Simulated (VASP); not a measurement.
A run of VASP 6.6.1 is set up as follows.

File INCAR:

```
PREC = Accurate
ENCUT = 600
EDIFF = 1E-6
ISMEAR = 0
SIGMA = 0.03
LREAL = False
LASPH = True
NELM = 80
ALGO = Normal
ISIF = 3
LWAVE = False
LCHARG = False
GGA = PS
IBRION = 2
NSW = 90
EDIFFG = -0.01
LUSENCCL = False
```

File KPOINTS:

```
regular mesh
0
Gamma
  6 6 6
```

POSCAR

```
InGaAs2
1.0
   -5.8448500000      5.8448500000      0.0000000000
   -5.8448500000      0.0000000000      5.8448500000
    0.0000000000      5.8448500000      5.8448500000
In Ga As
4 4 8
Direct
    0.0000000000      0.0000000000      0.0000000000
    0.5000000000      0.0000000000      0.0000000000
    0.0000000000      0.5000000000      0.0000000000
    0.5000000000      0.0000000000      0.5000000000
    0.0000000000      0.0000000000      0.5000000000
    0.5000000000      0.5000000000      0.0000000000
    0.0000000000      0.5000000000      0.5000000000
    0.5000000000      0.5000000000      0.5000000000
    0.8750000000      0.8750000000      0.3750000000
    0.3750000000      0.8750000000      0.3750000000
    0.8750000000      0.3750000000      0.3750000000
    0.8750000000      0.8750000000      0.8750000000
    0.3750000000      0.3750000000      0.3750000000
    0.3750000000      0.8750000000      0.8750000000
    0.8750000000      0.3750000000      0.8750000000
    0.3750000000      0.3750000000      0.8750000000
```

Potentials or basis: VASP PAW PBE potentials, release 64 (In_d, Ga_d, As).

Launch:

```console
$ cat potpaw_PBE.64/In_d/POTCAR potpaw_PBE.64/Ga_d/POTCAR potpaw_PBE.64/As/POTCAR > POTCAR
$ mpirun -np 1 vasp_std > vasp.out
```

(1) Estimate the relaxed volume.

(2) Predict the space group after relaxing (to 0.05 Å).

(3) Estimate the band gap on the k mesh.

Answers

(1) 25.43 Å³/atom.

(2) Ima2 (No. 46).

(3) 0.02 eV, direct.

Caveat: the PAW data sets were made with another functional, which shifts forces and pressure a little; spin-orbit coupling is left out, which moves the levels of the heavy elements.

The PBEsol cell relaxation behind this (16 atoms in its input) needed 56 min of wall time on one NVIDIA H100 GPU, with one MPI rank of AMD EPYC 7R13 (Zen 3). The host and GPU were shared, so the time is rough.
